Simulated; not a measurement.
Relaxing phosphorus (bcc)

Theory: DFT, r2SCAN, plane waves (500 eV) with PAW, scalar-relativistic. The PAW files were generated under PBE, with cores re-solved for the functional.

k-point mesh 14×14×14, Fermi-Dirac smearing 0.1 eV, no spin polarisation. Cell and atoms relax.

Starting structure:

```
P
1.0
    -1.56127    1.56127    1.56127
     1.56127   -1.56127    1.56127
     1.56127    1.56127   -1.56127
P
1
Direct
  0.00000 0.00000 0.00000
```

Task: The pressure at the start is -5.2 GPa. By how much does the volume change?

Result: From 15.22 to 14.35 Å³ per atom, -5.8 %. The final cell has a = 3.061 Å.

Task: How much energy does the relaxation gain?

Result: 14.9 meV per atom.

Path of the relaxation (the plane waves are chosen anew near the end, which can shift the energy a little):

```
step  E − E(final) (meV/atom)  V (Å³/atom)  P (GPa)  max force (eV/Å)
   0                    14.90       15.223    -5.17             0.000
   1                     0.15       14.454    -0.73             0.000
   2                    -0.11       14.335     0.07             0.000
   3                    -0.11       14.345     0.00             0.000
   4                     0.00       14.345     0.00             0.000
```

Timing: the r2SCAN relaxation behind this took 14 s on one thread of Intel Xeon Platinum 8259CL (Skylake/Cascade Lake). Launch command: `dft run input.yaml --threads 1 --pin off --max-ram 3584MiB --backend cpu --events-out ev --progress --plain --runs-dir out`. The host was shared, and the program was a development build.
